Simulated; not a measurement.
Crystal: AgAu.

```xyz
2
Lattice="2.9180 0.0000 0.0000 0.0000 2.9180 0.0000 0.0000 0.0000 4.1895" Properties=species:S:1:pos:R:3 pbc="T T T"
Ag    0.0000    0.0000    0.0000
Au    1.4590    1.4590    2.0948
```

The cell was built by a generator and needn't be a form met in nature.

| Item | Value |
| --- | --- |
| Program | unnamed code |
| Task | relaxation of cell and atoms |
| Functional | r2SCAN |
| Potentials or basis | built-in PAW |
| Cutoff | 500 eV (not typed: the program's choice for these potentials) |
| k mesh | 9 × 9 × 6 |
| Occupations | fermi-dirac, width 0.05 eV |
| Spin | no spin polarisation |

At the start: volume 17.84 Å³/atom.

Question: How do energy, volume and symmetry change on relaxing?

Answer: It ends after 5 steps and the volume is 17.37 Å³/atom (-2.6 %); space group P4/mmm (No. 123, to 0.05 Å).

Step by step:
| step | energy change (eV) | largest force (eV/Å) | volume (Å³) |
| --- | --- | --- | --- |
| 1 | 0.0000 | 0.0000 | 35.67 |
| 2 | -0.0107 | 0.0000 | 34.82 |
| 3 | -0.0110 | 0.0000 | 34.73 |
| 4 | -0.0110 | 0.0000 | 34.74 |
| 5 | -0.0105 | 0.0000 | 34.74 |

Final structure:
```
Ag Au
1.0
     2.87993    0.00000    0.00000
     0.00000    2.87993    0.00000
     0.00000    0.00000    4.18897
Ag Au
1 1
Direct
  0.00000 0.00000 0.00000
  0.50000 0.50000 0.50000
```

Caveat: the plane-wave basis is chosen anew once the cell has moved, so the energies of steps on either side of that aren't comparable; the PAW data sets come from PBE, with cores solved anew for the run's functional, which leaves a small shift of forces and pressure.

Timing: the r2SCAN cell relaxation behind this (2 atoms in its input) took 13 s on 2 threads of Intel Xeon Platinum 8488C (Sapphire Rapids), with a peak memory of 0.52 GiB. Launch command: `dft run input.yaml --threads 2 --pin off --max-ram 5632MiB --backend cpu --events-out ev --progress --plain --runs-dir out`. The host was shared with other jobs. The program was a development build.
